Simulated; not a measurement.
**(110) slab of zincblende BeS, 12.0 Å thick as cut, bare faces**

PAW, plane waves, no spin–orbit coupling unless named; atoms relaxed with PBEsol, the curve by HSE06. The curve holds the local part of the PAW potentials, so its shape inside matter depends on the files.

```cif
data_structure
_symmetry_space_group_name_H-M 'P 1'
_symmetry_Int_Tables_number 1
_cell_length_a 3.4210
_cell_length_b 4.8380
_cell_length_c 24.9734
_cell_angle_alpha 90.000
_cell_angle_beta 90.000
_cell_angle_gamma 90.000
_cell_volume 413.33
loop_
_atom_site_label
_atom_site_type_symbol
_atom_site_fract_x
_atom_site_fract_y
_atom_site_fract_z
_atom_site_occupancy
Be1 Be 0.00022 0.00854 0.53407 1
Be2 Be 0.00037 0.94132 0.27535 1
Be3 Be 0.00017 0.01017 0.67337 1
Be4 Be 0.00029 0.00851 0.39737 1
Be5 Be 0.50010 0.44130 0.72364 1
Be6 Be 0.50027 0.50861 0.46491 1
Be7 Be 0.50019 0.50845 0.60161 1
Be8 Be 0.50034 0.51029 0.32562 1
S1 S 0.00013 0.24636 0.74329 1
S2 S 0.00026 0.25851 0.46549 1
S3 S 0.00019 0.25670 0.60276 1
S4 S 0.00032 0.26005 0.32836 1
S5 S 0.50018 0.75999 0.67062 1
S6 S 0.50030 0.75677 0.39622 1
S7 S 0.50023 0.75847 0.53349 1
S8 S 0.50037 0.74639 0.25569 1
```

Planar mean of the electrostatic potential energy along the normal, from the vacuum level:

(z (Å), v (eV)): (0.00, 0.00), (0.28, 0.00), (0.69, 0.00), (0.97, 0.00), (1.39, 0.00), (1.66, 0.00), (2.08, 0.00), (2.36, 0.00), (2.77, 0.00), (3.05, 0.00), (3.47, 0.00), (3.75, -0.01), (4.02, -0.02), (4.44, -0.07), (4.72, -0.16), (5.13, -0.61), (5.41, -1.47), (5.83, -5.08), (6.10, -7.71), (6.52, -10.45), (6.80, -10.79), (7.08, -8.78), (7.49, -7.74), (7.77, -10.58), (8.19, -12.50), (8.46, -11.04), (8.88, -6.58), (9.16, -6.20), (9.57, -10.56), (9.85, -12.18), (10.27, -10.39), (10.54, -7.13), (10.82, -5.99), (11.24, -10.18), (11.52, -12.12), (11.93, -10.80), (12.21, -7.70), (12.63, -6.58), (12.90, -9.65), (13.32, -12.27), (13.60, -11.22), (14.01, -6.69), (14.29, -6.19), (14.57, -9.11), (14.98, -12.22), (15.26, -11.46), (15.68, -7.14), (15.96, -5.95), (16.37, -9.93), (16.65, -12.14), (17.07, -11.59), (17.34, -8.76), (17.76, -7.89), (18.04, -10.18), (18.31, -10.86), (18.73, -8.52), (19.01, -6.30), (19.42, -2.11), (19.70, -0.88), (20.12, -0.24), (20.39, -0.10), (20.81, -0.03), (21.09, -0.01), (21.37, 0.00), (21.78, 0.00), (22.06, 0.00), (22.48, 0.00), (22.75, 0.00), (23.17, 0.00), (23.45, 0.00), (23.86, 0.00), (24.14, 0.00), (24.56, 0.00), (24.83, 0.00)

Task: How far below the vacuum level do the top filled and the lowest empty level lie, by each functional?

Result: PBEsol: 6.45 and 3.77 eV (gap 2.68 eV, a 6×4×1 mesh); HSE06: 7.14 and 3.34 eV (gap 3.80 eV, a 4×3×1 mesh); r²SCAN: 6.76 and 3.45 eV (gap 3.32 eV, a 4×3×1 mesh). Either level can be a surface state and not a band edge of the crystal.

Wall times: PBEsol single point (2 atoms), 0.8 s on 7 threads; r2SCAN single point (2 runs, 2 to 16 atoms), 1.3 to 11 s each on 2 to 7 threads, plus one NVIDIA H100 GPU for one of the runs; PBEsol relaxation (16 atoms), 40 s on one NVIDIA H100 GPU, with 2 threads; HSE06 single point (2 runs, 2 to 16 atoms), 34 s to 4.3 min each on 2 to 7 threads, plus one NVIDIA H100 GPU for one of the runs. They ran on 2 to 7 threads of AMD EPYC 7R13 or Arm Neoverse V2, plus one NVIDIA H100 GPU for 3 of the runs. Launch command of the longest: `dft run in.yaml --threads 7 --pin off --max-ram 13300MiB --runs-dir r --events-out ev --progress --plain`. Each time covers all that its run computed. The hosts were shared, so the times are rough. The program was a development build.
